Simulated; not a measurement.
# BiRh (zincblende type): a single-point run

The task is a single-point run on BiRh (zincblende type). The structure is shown as the input types it.

Method: DFT, r2SCAN, PAW with the program's default frozen-core files, scalar-relativistic (as first typed).

1 further run of the same task is left out (set aside as unsound or not needed).

## (1) The structure to begin with

The structure is cubic, space group F-43m (No. 216). The conventional cell has a = 6.106 Å, b = 6.106 Å, c = 6.106 Å, α = 90.00°, β = 90.00°, γ = 90.00°. Around Rh (site symmetry -43m) lie 4 Bi at 2.64 Å. Bi (site symmetry -43m) is surrounded by 4 Rh at 2.64 Å.

Coordinates:

```xyz
2
Lattice="0.0000 3.0531 3.0531 3.0531 0.0000 3.0531 3.0531 3.0531 0.0000" Properties=species:S:1:pos:R:3 pbc="T T T"
Rh    0.0000    0.0000    0.0000
Bi    1.5266    1.5266    1.5266
```

## (2) Running it

Contents of input.yaml:

```yaml
crystal:
  lattice:
    - [0.0, 3.0531315903, 3.0531315903]
    - [3.0531315903, 0.0, 3.0531315903]
    - [3.0531315903, 3.0531315903, 0.0]
  atoms:
    - { symbol: Rh, position: [0.0, 0.0, 0.0] }
    - { symbol: Bi, position: [0.25, 0.25, 0.25] }
kpoints:
  mp_grid: { grid: [9, 9, 9] }
  band_path:
    path:
      - [0.0, 0.0, 0.0]
      - [-0.5, -0.5, 0.0]
      - [-0.375, -0.375, 0.25]
      - [-0.375, 0.0, 0.375]
      - [0.0, 0.0, 0.0]
      - [0.0, 0.0, 0.5]
      - [-0.5, -0.25, 0.25]
      - [-0.5, -0.5, 0.0]
    npoints: 5
scf:
  occupations: { method: fermi_dirac, width: 0.05 }
  max_iter: 80
hamiltonian:
  xc: r2scan
  pseudopotentials: { kind: paw }
output:
  forces: true
  stress: true
  eigenvalues: true
  efg: { contact_densities: true }
basis:
  ecutwfc: "80 eV"
```

Launch:

```
$ dft run input.yaml --threads 1 --pin off --max-ram 2048MiB --backend cpu --events-out ev --progress --plain --runs-dir out
```

Q: Will this input give a usable result? If not, why, and what should change?

The run converged and reported no error, with warnings (cutoff below recommended, gradients without spin orbit). It gives a pressure of -199 GPa, which is large.

Look at the input: basis.ecutwfc is 80 eV. The cutoff lies far under what these potentials need. The potentials' recommended cutoff is 500 eV.

The test: delete basis.ecutwfc (the default then holds).

Of two timed runs behind this (inputs of 2 atoms), the shorter took 2.7 s of wall time and the longer 3.9 s, on one thread of Intel Xeon 6975P-C (Granite Rapids). The hosts were shared, and the program was a development build.
